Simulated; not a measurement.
# B started on a Si site next to B started on a Si site in β-Si3N4, 42 atoms, charge −1 (first site at 0.232, 0.406, 0.417 in fractions of the cell)

All numbers come from an electronic-structure code (PAW, plane waves, no spin–orbit coupling) at the single k point (¼, ¼, ¼) without its symmetry partners. The atoms were relaxed with PBEsol in a fixed cell; other functionals are single points on those atoms unless said otherwise. The valence top and gap of the host come from its small cell on a dense mesh, with the band extrema sought between the mesh points, lined up by the mean potential, PBEsol gap 4.19 eV, HSE06 gap 5.76 eV. The charge correction uses an assumed dielectric constant of 8.

Relaxed structure:

```cif
data_structure
_symmetry_space_group_name_H-M 'P 1'
_symmetry_Int_Tables_number 1
_cell_length_a 7.6247
_cell_length_b 7.6247
_cell_length_c 8.7313
_cell_angle_alpha 90.000
_cell_angle_beta 90.000
_cell_angle_gamma 120.000
_cell_volume 439.60
loop_
_atom_site_label
_atom_site_type_symbol
_atom_site_fract_x
_atom_site_fract_y
_atom_site_fract_z
_atom_site_occupancy
Si1 Si 0.17493 0.76060 0.08394 1
Si2 Si 0.17500 0.76039 0.41628 1
Si3 Si 0.17519 0.77303 0.75002 1
Si4 Si 0.23329 0.40547 0.74974 1
Si5 Si 0.58998 0.81800 0.08438 1
Si6 Si 0.58881 0.81756 0.41539 1
Si7 Si 0.59670 0.82772 0.74987 1
Si8 Si 0.83776 0.23481 0.24950 1
Si9 Si 0.83311 0.23381 0.57905 1
Si10 Si 0.83329 0.23374 0.92017 1
Si11 Si 0.76777 0.58880 0.24983 1
Si12 Si 0.76751 0.59043 0.58267 1
Si13 Si 0.76762 0.59035 0.91687 1
Si14 Si 0.39912 0.18023 0.24938 1
Si15 Si 0.40104 0.18085 0.57909 1
Si16 Si 0.40094 0.18050 0.91998 1
B1 B 0.22567 0.40474 0.08707 1
B2 B 0.22634 0.40658 0.41161 1
N1 N 0.32749 0.64828 0.08475 1
N2 N 0.32712 0.64890 0.41552 1
N3 N 0.33449 0.67043 0.75077 1
N4 N 0.66612 0.32899 0.24933 1
N5 N 0.66690 0.33071 0.58141 1
N6 N 0.66702 0.33056 0.91797 1
N7 N 0.32706 0.02731 0.08415 1
N8 N 0.32666 0.02775 0.41477 1
N9 N 0.32628 0.03735 0.74951 1
N10 N 0.98581 0.30552 0.08356 1
N11 N 0.98576 0.30547 0.41550 1
N12 N 0.97057 0.29823 0.74961 1
N13 N 0.70376 0.66933 0.08369 1
N14 N 0.70348 0.66941 0.41592 1
N15 N 0.70061 0.66904 0.74987 1
N16 N 0.66890 0.96669 0.24973 1
N17 N 0.66963 0.96796 0.58086 1
N18 N 0.67006 0.96793 0.91866 1
N19 N 0.02946 0.69454 0.25002 1
N20 N 0.03005 0.69854 0.58373 1
N21 N 0.03025 0.69846 0.91642 1
N22 N 0.28983 0.33978 0.24903 1
N23 N 0.29729 0.33863 0.57161 1
N24 N 0.29727 0.33804 0.92729 1
```

Chemical potentials μ are those of reference phases of the elements at zero temperature by the same functional (the usual solids, diamond for C, grey Sn, and the molecules H2, N2, O2, F2, Cl2, Br2 and S8).

```csv
functional,E(defect) − E(host) − Σ nμ + q·E_VBM (eV),monopole (eV),alignment (eV),formation energy at E_F = VBM (eV),moment (μB),"wall time, shared host"
PBEsol,5.38,0.33,0.12,5.83,1.0,12 s on NVIDIA H100 (relaxation)
HSE06,7.11,0.33,0.03,7.47,1.0,19 s on NVIDIA H100
```

HSE06 one-electron levels near the gap (the ten most localised at most), from the host's valence top, not corrected for the charge's images:

| level (eV) | spin | filling | atoms sharing it | element of the atom with most weight |
| --- | --- | --- | --- | --- |
| -0.21 | down | 1.00 | 6.0 | N |
| 0.51 | down | 0.00 | 3.5 | N |
| 5.78 | up | 0.00 | 34.0 | spread |
| 5.79 | down | 0.00 | 33.2 | spread |
| 5.95 | up | 0.00 | 32.4 | spread |
| 6.00 | down | 0.00 | 31.0 | spread |

The charge may sit partly in a band of the host, at the cell's one k point and not at the band edge; then the formation energy is too high and the charge correction doesn't apply as it stands.

PBEsol tends to spread a hole over several anions where a hybrid would trap it on one, and single points on PBEsol atoms lack that distortion.

All elements are taken at their own reference at once; growth conditions shift these energies, within the limits that competing phases set.

One k point and a cell of this size can leave errors of several tenths of an eV in such numbers.
